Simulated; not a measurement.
This Cd3HgO4 structure is the end of a relaxation. The cell was found from a structure generator's guess, not taken from experiment.

Level of theory: DFT PBE, scalar-relativistic, plane waves, PAW. Cutoff 420 eV, Γ-centred mesh, Gaussian smearing, no spin polarisation.

```
Cd Hg O
1.0
     3.40745    0.00000    0.00000
     0.00000    4.77987    0.00000
     0.00000    0.00000    6.83038
Cd Hg O
3 1 4
Direct
  0.50000 0.50000 0.25274
  0.00000 0.00000 0.50000
  0.50000 0.50000 0.74726
  0.00000 0.00000 0.00000
  0.00000 0.50000 0.00000
  0.50000 0.00000 0.26149
  0.00000 0.50000 0.50000
  0.50000 0.00000 0.73851
```

Formation energies are uncorrected and refer to the elements' standard structures at the same level (O₂ as a molecule). The references include crystalline Hg.

Problem. Find its symmetry and describe it.

Solution. Pmmm (No. 47), with Cd and Hg ordered on rock salt sites. Conventional cell: a = 3.407 Å, b = 4.780 Å, c = 6.830 Å. Cd on a site of symmetry mm2 is surrounded by 6 O at 2.39–2.43 Å; Cd on a site of symmetry mmm is surrounded by 6 O at 2.36–2.39 Å; Hg has 6 O at 2.39–2.47 Å; O on a site of symmetry mmm has 2 Hg at 2.39 Å and 4 Cd at 2.43 Å; 2 more sites not described.

Problem. What is its formation energy per atom?

Solution. −0.78 eV/atom. A negative formation energy is needed for stability but isn't enough: competing phases decide.

Problem. Is it a metal?

Solution. Yes, bands cross the Fermi level on the 12×8×6 mesh.

The last run used a 12×8×6 mesh (in the run's order of axes) for its 8-atom cell and Gaussian smearing of 0.10 eV. These runs have no spin–orbit coupling, which can matter for Hg. Symmetry constrained the relaxation, so the result can be a saddle point.

Wall-clock times with 8 atoms in the input, where recorded: PBE single point, 5.8 s; PBE cell relaxation (2 runs), 44 s to 1.9 min each. They ran on one thread of AMD EPYC 9R45 (Zen 5). Launch command: `dft run input.yaml --threads 1 --pin off --max-ram 2560MiB --backend cpu --events-out ev --progress --plain --runs-dir out`. The times give a sense of scale, and aren't a controlled comparison. The hosts were shared with other jobs. The program was a development build.
